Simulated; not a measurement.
# (110) slab of zincblende BAs, 15.2 Å thick as cut, bare faces, part 2 of 2

unnamed code, PAW. The steps go on from the part before.

## (3) HSE06 single point

in.yaml

```yaml
crystal:
  lattice:
    - [2.383941, -2.383941, 0.000000]
    - [0.000000, 0.000000, 4.767882]
    - [-19.920123, -19.920123, 0.000000]
  atoms:
    - { symbol: B, position: [0.998485, 0.008210, 0.709968] }
    - { symbol: B, position: [0.997586, 0.008140, 0.470325] }
    - { symbol: B, position: [0.998519, 0.946446, 0.244566] }
    - { symbol: B, position: [0.997931, 0.008364, 0.589985] }
    - { symbol: B, position: [0.998277, 0.006599, 0.351095] }
    - { symbol: B, position: [0.498306, 0.506665, 0.649287] }
    - { symbol: B, position: [0.497916, 0.508480, 0.410385] }
    - { symbol: B, position: [0.498388, 0.446159, 0.755825] }
    - { symbol: B, position: [0.497627, 0.507933, 0.530029] }
    - { symbol: B, position: [0.498486, 0.508410, 0.290382] }
    - { symbol: As, position: [0.998325, 0.257421, 0.650090] }
    - { symbol: As, position: [0.997914, 0.258804, 0.410571] }
    - { symbol: As, position: [0.998370, 0.238152, 0.775320] }
    - { symbol: As, position: [0.997605, 0.258369, 0.530137] }
    - { symbol: As, position: [0.998495, 0.263265, 0.290796] }
    - { symbol: As, position: [0.497955, 0.758731, 0.589755] }
    - { symbol: As, position: [0.498283, 0.757460, 0.350274] }
    - { symbol: As, position: [0.498469, 0.763084, 0.709631] }
    - { symbol: As, position: [0.497548, 0.758393, 0.470230] }
    - { symbol: As, position: [0.498535, 0.738484, 0.225045] }
kpoints:
  mp_grid: { grid: [4, 3, 1] }
hamiltonian:
  xc: hse06
scf:
  occupations: { method: fermi_dirac, width: 0.01 }
output:
  forces: true
  eigenvalues: true
  populations: true
  eigenstates: { kpoints: [[0, 0, 0]], e_range: [-4.0, 4.0], localisation: true }
```

The run is started by

```bash
$ dft run in.yaml --threads 8 --pin off --max-ram 17100MiB --runs-dir r --events-out ev --progress --plain
```

The program printed:

```text
Pseudopotentials: kind: paw
Functional definition: HSE06
  parameter a = 0.25
  parameter omega = 0.11/bohr
  exchange = pbe_x - a*pbe_x_sr(omega) + a*exact_x_sr(omega)
  correlation = pbe_c
Crystal: 20 atoms, lattice volume = 452.838 Å³
Basis set: ecut = 420 eV, 8851 PW (Γ), exchange–correlation on 48×64×384 points (8 copies of the dense FFT grid, shifted against one another)
Bands: 110, of which v1, the nominal top of the filled ones, is band 90 counted from 1 (89 counted from 0)
Symmetry: 1 space group operations
Space group: P1 (ITA 1), of the structure as read, at distance tolerance 7.7e-5 Å
k-points: 7 of 12 (time reversal used)
Non-local potential: B, projectors of the file, l = 0: 2, l = 1: 2, l = 2: 1
Non-local potential: As, projectors of the file, l = 0: 2, l = 1: 2, l = 2: 3, l = 3: 1
PAW form: soft (Blöchl's): semilocal exchange-correlation on the pseudo side does not see the compensation charge
PAW frozen core: B, regenerated for the run's functional, and the local potential with it (the file was generated under x = pbe(κ = 0.804, μ = 0.2195149727645171), c = pbe(β = 0.06672455060314922))
PAW frozen core: As, regenerated for the run's functional, and the local potential with it (the file was generated under x = pbe(κ = 0.804, μ = 0.2195149727645171), c = pbe(β = 0.06672455060314922))
PAW one-centre angular grid: B, 110 points (default); XC on 64 Gauss nodes
PAW one-centre angular grid: As, 590 points (default); XC on 64 Gauss nodes
Initial density: superposition of atomic densities (neutral atoms: chi_scale 0, normalization atom), corrected by the library's trained network
Initial wavefunctions: pseudopotential atomic-orbital guess
Functional: x = pbe(κ = 0.804, μ = 0.2195149727645171), c = pbe(β = 0.06672455060314922), warm-up for x = pbe(κ = 0.804, μ = 0.2195149727645171) + 0.25 (exact − pbe) at short range (hse, ω = 0.20786987370883472 Å⁻¹), c = pbe(β = 0.06672455060314922); HSE06 as pw.x's `hse` composes it (authors' and Libxc's form: `xc: wpbeh`)
SCF iter   1: F=—  HF=-50117.703770 eV  |F-HF|=—  |Δ(HF+E_count)|=         —  Δρ=4.12e-3  dr2=3.13e-1  ethr=1.77e-3  ⟨swp⟩=9.6  Hψ=3227  notcnv=0
preconditioner: auto → none  [insulator: Δε(μ)=0.542 eV  Ē_g=10.125 eV  σ=0.010 eV  W_gap=1.00  n_scr=100 (ndim 8)  ℏωp=15.6 eV  f_vac=0.366  D(μ)=0.00/eV (n_scr^D=0)]
SCF iter   2: F=—  HF=-50118.125749 eV  |F-HF|=—  |Δ(HF+E_count)|=   4.22e-1  Δρ=7.56e-3  dr2=6.55e0  ethr=1.74e-4  ⟨swp⟩=9.4  Hψ=2423  notcnv=0  defer=2
SCF iter   3: F=—  HF=-50117.698819 eV  |F-HF|=—  |Δ(HF+E_count)|=   4.27e-1  Δρ=2.08e-3  dr2=3.13e-1  ethr=1.74e-4  ⟨swp⟩=8.7  Hψ=2403  notcnv=0  defer=16
SCF iter   4: F=—  HF=-50117.670965 eV  |F-HF|=—  |Δ(HF+E_count)|=   2.79e-2  Δρ=1.31e-3  dr2=4.61e-2  ethr=1.74e-4  ⟨swp⟩=7.1  Hψ=1834  notcnv=0  defer=14
iter 5 solved again at ethr=2.53e-6 eV; its pass at ethr=2.56e-5 eV (dr2=4.55e-3 eV) is discarded
SCF iter   5: F=—  HF=-50117.666822 eV  |F-HF|=—  |Δ(HF+E_count)|=   4.14e-3  Δρ=4.72e-4  dr2=4.55e-3  ethr=2.53e-6  ⟨swp⟩=4.0  Hψ=3552  notcnv=0  defer=18
SCF iter   6: F=—  HF=-50117.666355 eV  |F-HF|=—  |Δ(HF+E_count)|=   4.67e-4  Δρ=2.34e-4  dr2=6.94e-4  ethr=2.53e-6  ⟨swp⟩=7.0  Hψ=2014  notcnv=0  defer=5
SCF iter   7: F=—  HF=-50117.666254 eV  |F-HF|=—  |Δ(HF+E_count)|=   1.01e-4  Δρ=1.03e-4  dr2=7.01e-5  ethr=3.86e-7  ⟨swp⟩=5.0  Hψ=1609  notcnv=0  defer=6
SCF iter   8: F=—  HF=-50117.666248 eV  |F-HF|=—  |Δ(HF+E_count)|=   5.99e-6  Δρ=4.84e-5  dr2=1.64e-5  ethr=3.89e-8  ⟨swp⟩=4.9  Hψ=1685  notcnv=0  defer=5
SCF iter   9: F=—  HF=-50117.666248 eV  |F-HF|=—  |Δ(HF+E_count)|=   9.13e-8  Δρ=1.74e-5  dr2=7.89e-6  ethr=9.13e-9  ⟨swp⟩=3.7  Hψ=1507  notcnv=0  defer=5
SCF iter  10: F=-50117.666245 eV  HF=-50117.666247 eV  |F-HF|=2.23e-6  |Δ(HF+E_count)|=   5.43e-7  Δρ=1.19e-5  dr2=2.59e-6  ethr=4.38e-9  ⟨swp⟩=3.6  Hψ=1498  notcnv=0  defer=3
SCF 1 stopped early in 10 iterations: F = -50117.666245 eV  dr2 = 2.59e-6
Initial density: handed on by an earlier stage of this run
Initial wavefunctions: those handed on with the density
Functional: x = pbe(κ = 0.804, μ = 0.2195149727645171) + 0.25 (exact − pbe) at short range (hse, ω = 0.20786987370883472 Å⁻¹), c = pbe(β = 0.06672455060314922); HSE06 as pw.x's `hse` composes it (authors' and Libxc's form: `xc: wpbeh`)
Exchange kernel: α = 0.2500, screened, ω = 0.2079 Å⁻¹, Wigner–Seitz truncation, v(0) = 1025.5711 eV·Å³, q-mesh 4×3×1, nearest image of the exchange supercell L = 13.49 Å, pair-density grid 15×24×120, without the augmentation charges, whose exchange is taken in its separable form by FFT convolution over the k-point mesh (sized by the pseudopotential files, 24×32×192 at the most), smooth part of the [...]
Frozen-core exchange: fock
SCF iter   1: F=—  HF=-50131.328274 eV  |F-HF|=—  |Δ(HF+E_count)|=         —  Δρ=5.15e-3  dr2=8.90e-2  ethr=1.44e-8  ⟨swp⟩=17.7  Hψ=5425  notcnv=8
preconditioner: auto → none  [insulator: Δε(μ)=0.993 eV  Ē_g=11.569 eV  σ=0.010 eV  W_gap=1.00  n_scr=100 (ndim 8)  ℏωp=15.6 eV  f_vac=0.368  D(μ)=0.00/eV (n_scr^D=0)]
SCF iter   2: F=—  HF=-50131.246641 eV  |F-HF|=—  |Δ(HF+E_count)|=   8.16e-2  Δρ=2.40e-3  dr2=3.48e-2  ethr=1.44e-8  ⟨swp⟩=6.6  Hψ=3747  notcnv=0  defer=6
SCF iter   3: F=—  HF=-50131.241797 eV  |F-HF|=—  |Δ(HF+E_count)|=   4.84e-3  Δρ=1.02e-3  dr2=8.64e-3  ethr=1.44e-8  ⟨swp⟩=6.3  Hψ=3423  notcnv=0  defer=10
SCF iter   4: F=—  HF=-50131.289468 eV  |F-HF|=—  |Δ(HF+E_count)|=   4.77e-2  Δρ=9.34e-4  dr2=8.24e-3  ethr=1.44e-8  ⟨swp⟩=6.0  Hψ=3733  notcnv=0  defer=5
SCF iter   5: F=—  HF=-50131.287918 eV  |F-HF|=—  |Δ(HF+E_count)|=   1.55e-3  Δρ=2.63e-4  dr2=2.77e-3  ethr=1.44e-8  ⟨swp⟩=5.0  Hψ=3164  notcnv=0
SCF iter   6: F=—  HF=-50131.287449 eV  |F-HF|=—  |Δ(HF+E_count)|=   4.69e-4  Δρ=1.04e-4  dr2=2.54e-4  ethr=1.44e-8  ⟨swp⟩=5.0  Hψ=2495  notcnv=0
SCF iter   7: F=—  HF=-50131.287414 eV  |F-HF|=—  |Δ(HF+E_count)|=   3.51e-5  Δρ=5.78e-5  dr2=1.49e-4  ethr=1.44e-8  ⟨swp⟩=4.7  Hψ=1776  notcnv=0
SCF iter   8: F=—  HF=-50131.288303 eV  |F-HF|=—  |Δ(HF+E_count)|=   8.89e-4  Δρ=1.14e-4  dr2=1.17e-4  ethr=1.44e-8  ⟨swp⟩=5.7  Hψ=2572  notcnv=0  defer=2
SCF iter   9: F=-50131.288271 eV  HF=-50131.288278 eV  |F-HF|=6.84e-6  |Δ(HF+E_count)|=   2.52e-5  Δρ=3.69e-5  dr2=1.28e-5  ethr=1.44e-8  ⟨swp⟩=3.1  Hψ=1593  notcnv=0
SCF 2 stopped early in 9 iterations: F = -50131.288271 eV  dr2 = 1.28e-5
  Residual-converged pass: ⟨swp⟩=4.0  Hψ=2161  notcnv=0  max |occ|·‖R‖ = 5.9e-6 eV (tolerance 6.7e-6 eV)  dr2=1.26e-5  dr2_onsite=4.39e-7  max |Δocc| = 0.0e0
hybrid outer 1: dexx = +5.419e-2 eV, tail = 5.14e-4 eV
SCF iter   1: F=—  HF=-50131.290211 eV  |F-HF|=—  |Δ(HF+E_count)|=         —  Δρ=4.64e-5  dr2=7.70e-6  ethr=1.43e-6  ⟨swp⟩=9.6  Hψ=1768  notcnv=0
preconditioner: auto → none  [insulator: Δε(μ)=0.983 eV  Ē_g=11.578 eV  σ=0.010 eV  W_gap=1.00  n_scr=100 (ndim 8)  ℏωp=15.6 eV  f_vac=0.368  D(μ)=0.00/eV (n_scr^D=0)]
SCF iter   2: F=—  HF=-50131.290214 eV  |F-HF|=—  |Δ(HF+E_count)|=   3.10e-6  Δρ=1.07e-5  dr2=2.58e-6  ethr=4.05e-9  ⟨swp⟩=4.0  Hψ=2482  notcnv=0
SCF iter   3: F=—  HF=-50131.290214 eV  |F-HF|=—  |Δ(HF+E_count)|=   3.11e-7  Δρ=7.12e-6  dr2=1.39e-6  ethr=1.20e-9  ⟨swp⟩=3.6  Hψ=1554  notcnv=0
SCF iter   4: F=—  HF=-50131.290213 eV  |F-HF|=—  |Δ(HF+E_count)|=   1.28e-7  Δρ=4.43e-6  dr2=3.63e-7  ethr=5.39e-10  ⟨swp⟩=4.7  Hψ=1520  notcnv=0
SCF iter   5: F=—  HF=-50131.290216 eV  |F-HF|=—  |Δ(HF+E_count)|=   2.20e-6  Δρ=4.62e-6  dr2=1.82e-7  ethr=1.88e-11  ⟨swp⟩=5.6  Hψ=3067  notcnv=0  defer=12
SCF iter   6: F=—  HF=-50131.290216 eV  |F-HF|=—  |Δ(HF+E_count)|=   3.21e-8  Δρ=1.40e-6  dr2=3.85e-8  ethr=1.88e-11  ⟨swp⟩=4.7  Hψ=1748  notcnv=0  defer=8
SCF iter   7: F=—  HF=-50131.290216 eV  |F-HF|=—  |Δ(HF+E_count)|=   7.81e-9  Δρ=3.77e-7  dr2=6.74e-9  ethr=1.49e-11  ⟨swp⟩=3.4  Hψ=1560  notcnv=0  defer=3
SCF iter   8: F=-50131.290216 eV  HF=-50131.290216 eV  |F-HF|=2.47e-9  |Δ(HF+E_count)|=   4.50e-8  Δρ=7.56e-7  dr2=3.68e-9  ethr=2.39e-12 (applied; sched 1.00e-12)  ⟨swp⟩=6.4  Hψ=2064  notcnv=0
SCF 3 converged in 8 iterations: F = -50131.290216 eV  dr2 = 3.68e-9
  Residual-converged pass: ⟨swp⟩=2.1  Hψ=1399  notcnv=0  max |occ|·‖R‖ = 1.2e-6 eV (tolerance 1.3e-6 eV)  dr2=3.68e-9  dr2_onsite=2.78e-10  max |Δocc| = 0.0e0
[... from here the SCF cycle lines were not kept, up to the last twenty ...]
hybrid outer 2: dexx = +3.072e-6 eV, tail = 1.22e-7 eV, Δε = 2.97e-3 eV (about 1.01e-4 eV left of the loop's levels), ΔF = 2.16e-3 eV/Å (tail 6.22e-4)
NSCF: frozen V_eff on 1 k-points
hybrid SCF converged: 2 outer / 17 inner (+10 warm-up), last move |dexx| = 3.07e-6 eV, tail = 1.22e-7 eV
Stability not checked: this state was not tested for a lower state beside it, because the functional holds exact exchange (a hybrid, or Hartree-Fock), whose exchange loop this test does not read (fock_operator; see scf.lower_state_search)
Free energy (F): -50131.290216 eV
Harris-Foulkes:  -50131.290216 eV  (|F-HF|=2.47e-9)
Internal energy: -50131.290216 eV  (E = F + TS)
E sigma→0 (E₀):  -50131.290216 eV
Fermi energy:    4.662004 eV
--- Per-component energies (eV) ---
  E_band       = -3697.358958
  E_kinetic    = 1501.960011
  E_local      = -154336.869149  (includes V_loc(G=0)·N_el)
  E_nonlocal   = -6586.478541
  E_hartree    = 77545.147466
  E_xc         = -900.739569
  E_vxc        = -943.461534  (∫ρ·V_xc dr)
  E_exx        = -665.889414  (= α·E_x^exact, valence–valence)
  E_paw        = -18693.152381  (= ΣΔE_a)
  E_vpaw       = 2908.965392  (= ΣTr[D̂ρ^β])
  E_aug_tail   = 0.000068  (compensation charges beyond the density's cutoff)
  E_ewald      = 52012.459297
  E_core_change = -7.728003  (= ΣΔE_core)
  E_smearing   = -0.000000  (= −TS)
  E_closure    = -0.000000  (closes the sum)
  Σ components = -50131.290216   (vs F -50131.290216, Δ=0.00e0)
--- Forces (eV/Å), atoms counted from 1 ---
  atom   1  B     -0.04441815    -0.04090172    -0.06632120
  atom   2  B     -0.00284230    -0.00421110    -0.01829039
  atom   3  B      0.05157555     0.05092581     0.02071401
  atom   4  B      0.00350832     0.00135145    -0.02026541
  atom   5  B      0.01863404     0.02013892     0.00849844
  atom   6  B     -0.01632021    -0.01526986     0.00233844
  atom   7  B      0.00375563     0.00358304    -0.02571400
  atom   8  B     -0.05309172    -0.05169439     0.02017898
  atom   9  B      0.00524745     0.00351251    -0.00519870
  atom  10  B      0.03596361     0.03774083    -0.06814349
  atom  11  As     0.02070920     0.02513135     0.02587663
  atom  12  As     0.00057733    -0.00049070     0.00156296
  atom  13  As     0.00437832     0.00237555     0.01522598
  atom  14  As     0.00571357    -0.00066586     0.01376000
  atom  15  As    -0.05733491    -0.05419007     0.01638159
  atom  16  As    -0.01666732    -0.01565723    -0.00054645
  atom  17  As    -0.02544760    -0.02299345     0.02825381
  atom  18  As     0.06981274     0.07174450     0.01937437
  atom  19  As     0.00251239    -0.00642236     0.01992608
  atom  20  As    -0.00621458    -0.00396560     0.01259712
  max |Σ_I F_I| component: 2.09e-4 eV/Å
--- Band table (eV; the first three rows and the last of 7) ---
  k-point 0: bands = [... 78 lower levels ..., "1.5762", "1.6599", "1.8334", "2.5500", "2.8572", "3.0757", "3.1765", "3.6428", "3.9135", "3.9683", "4.1170", "4.1736", "6.4441", "6.5976", "6.6630", "7.0065", "7.1670", "7.6170", "7.7918", "8.2669", "8.4026", "8.5559", "8.7352", "8.9577", ... 8 higher levels ...]
  k-point 1: bands = [... 78 lower levels ..., "1.9768", "2.0158", "2.0794", "2.4313", "2.4538", "2.5157", "2.5561", "2.6144", "2.6303", "2.8280", "3.2915", "3.3237", "6.0769", "6.1446", "6.8919", "7.4100", "7.9330", "7.9874", "8.2094", "8.2645", "8.3613", "8.4874", "8.7022", "8.7346", ... 8 higher levels ...]
  k-point 2: bands = [... 78 lower levels ..., "0.4417", "0.4654", "0.6190", "0.6804", "1.0622", "1.1134", "1.5534", "1.6832", "1.9391", "2.4289", "2.8185", "3.3076", "6.3055", "6.3647", "6.9009", "7.0327", "7.7016", "7.7453", "8.1697", "8.6623", "8.9610", "9.0662", "9.0677", "9.2363", ... 8 higher levels ...]
  k-point 6: bands = [... 78 lower levels ..., "0.2699", "0.2710", "0.6769", "0.6776", "1.2638", "1.2646", "1.4529", "1.4547", "1.9976", "1.9987", "3.0098", "3.0102", "5.9023", "5.9025", "7.9365", "7.9367", "8.0803", "8.0804", "8.4617", "8.4644", "8.6794", "8.6803", "9.1431", "9.1436", ... 8 higher levels ...]
--- Löwdin populations: 20 sites ---
  site symbol       q [e]
     0      B      3.5462
     1      B      3.6005
     2      B      3.2604
     3      B      3.6002
     4      B      3.5878
     5      B      3.5874
     6      B      3.6002
     7      B      3.2606
     8      B      3.6006
     9      B      3.5462
    10     As     14.3648
    11     As     14.3563
    12     As     14.7425
    13     As     14.3586
    14     As     14.3456
    15     As     14.3564
    16     As     14.3646
    17     As     14.3454
    18     As     14.3589
    19     As     14.7425
  spilling = 0.002635 (of n_electrons = 180.000000)
```

It took 2.8 min on 8 threads of Arm Neoverse-V1, shared host; peak memory 7.4 GiB.

At a 4×3×1 mesh the filled levels end at 4.174 eV and the empty ones begin at 5.157 eV, a spacing of 0.98 eV.

The largest force by HSE06 is 0.10 eV/Å, on As18: the geometry is not this level's minimum.

Planar mean of the electrostatic potential energy along c, from the vacuum level:

| z (Å) | v (eV) |
| --- | --- |
| 0.00 | 0.00 |
| 0.44 | 0.00 |
| 0.88 | 0.00 |
| 1.47 | 0.00 |
| 1.91 | 0.00 |
| 2.35 | 0.00 |
| 2.79 | 0.00 |
| 3.37 | -0.01 |
| 3.81 | -0.02 |
| 4.26 | -0.09 |
| 4.70 | -0.31 |
| 5.28 | -1.64 |
| 5.72 | -4.73 |
| 6.16 | -5.88 |
| 6.60 | -9.30 |
| 7.19 | -9.47 |
| 7.63 | -9.03 |
| 8.07 | -10.59 |
| 8.51 | -9.87 |
| 9.10 | -7.86 |
| 9.54 | -9.74 |
| 9.98 | -10.60 |
| 10.42 | -8.85 |
| 10.86 | -7.97 |
| 11.44 | -10.55 |
| 11.88 | -9.93 |
| 12.32 | -7.90 |
| 12.77 | -9.12 |
| 13.35 | -10.58 |
| 13.79 | -8.78 |
| 14.23 | -8.03 |
| 14.67 | -10.21 |
| 15.26 | -9.93 |
| 15.70 | -7.91 |
| 16.14 | -9.14 |
| 16.58 | -10.62 |
| 17.17 | -8.72 |
| 17.61 | -8.02 |
| 18.05 | -10.28 |
| 18.49 | -10.32 |
| 18.93 | -8.29 |
| 19.51 | -9.08 |
| 19.95 | -10.60 |
| 20.39 | -9.78 |
| 20.84 | -8.65 |
| 21.42 | -10.55 |
| 21.86 | -6.64 |
| 22.30 | -5.36 |
| 22.74 | -2.63 |
| 23.33 | -0.48 |
| 23.77 | -0.14 |
| 24.21 | -0.04 |
| 24.65 | -0.01 |
| 25.24 | 0.00 |
| 25.68 | 0.00 |
| 26.12 | 0.00 |
| 26.56 | 0.00 |
| 27.14 | 0.00 |
| 27.58 | 0.00 |
| 28.02 | 0.00 |

The top filled level lies 5.50 eV and the lowest empty level 4.52 eV below the vacuum level.

## (4) Outcome

The summary covers parts 1 to 2.

| level | time | k points | top filled to lowest empty (eV) | top filled below vacuum (eV) |
| --- | --- | --- | --- | --- |
| PBEsol, relaxation | 75 s (8 CPU threads) | 6×4×1 | 0.21 | 5.08 |
| HSE06 | 2.8 min (8 CPU threads) | 4×3×1 | 0.98 | 5.50 |

```
     quantity                             value
   relaxation  6 recorded steps, 1.55 eV gained
largest shift                       0.48 Å (B3)
   mean bonds                      As–B 2.061 Å
```

The relaxation lowers the energy by 1.55 eV; the largest shift is 0.48 Å (B3). Rows on different k points differ by sampling as well as by level. Spin–orbit coupling is left out, which matters for the band edges of the heavier elements here.
